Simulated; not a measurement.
Ti₃RuO₈: rattling a relaxed structure

The cell was found from a structure generator's guess, not taken from experiment.

Level of theory: DFT PBE, scalar-relativistic, plane waves, PAW. Plane waves to 420 eV, a k mesh through Γ of 10×10×4 on the computed 12-atom cell and Gaussian smearing (0.10 eV); no spin polarisation.

The cell below (12 atoms, space group P-4m2 (No. 115)) is relaxed within its symmetry.

```xyz
12
Lattice="3.7899 0.0000 0.0000 0.0000 3.7899 0.0000 0.0000 0.0000 9.9139" Properties=species:S:1:pos:R:3 pbc="T T T"
Ti    0.0000    1.8950    2.4247
Ti    1.8950    0.0000    7.4892
Ti    1.8950    1.8950    0.0000
Ru    0.0000    0.0000    4.9569
O     0.0000    0.0000    7.0192
O     1.8950    1.8950    2.0003
O     0.0000    1.8950    4.4586
O     1.8950    0.0000    9.4849
O     0.0000    0.0000    2.8947
O     1.8950    1.8950    7.9135
O     0.0000    1.8950    0.4290
O     1.8950    0.0000    5.4553
```

For the test it was strained at random (σ = 1.5 % a component), the atoms were moved at random (σ = 0.05 Å), and all was relaxed again on a coarse 6×6×2 mesh (in the run’s order of axes) with 0.20 eV smearing, with no symmetry imposed.

Q: Is the structure stable against such a distortion?

A: It returns, within 1 meV/atom of the unmoved cell on that mesh and with the same symmetry when read at 0.1 Å. So it is stable against the distortions that fit this cell and that this random move excites. Modes that don't fit the cell aren't tested.

Wall-clock times with 12 atoms in the input, where recorded: PBE single point, 5.5 s; PBE cell relaxation (2 runs), 80 s to 1.9 min each. They ran on 4 threads of Arm Neoverse V1. Launch command: `dft run input.yaml --threads 4 --pin off --max-ram 8192MiB --backend cpu --events-out ev --progress --plain --runs-dir out`. Each time covers all that its run computed. The hosts were shared, and the program was a development build.
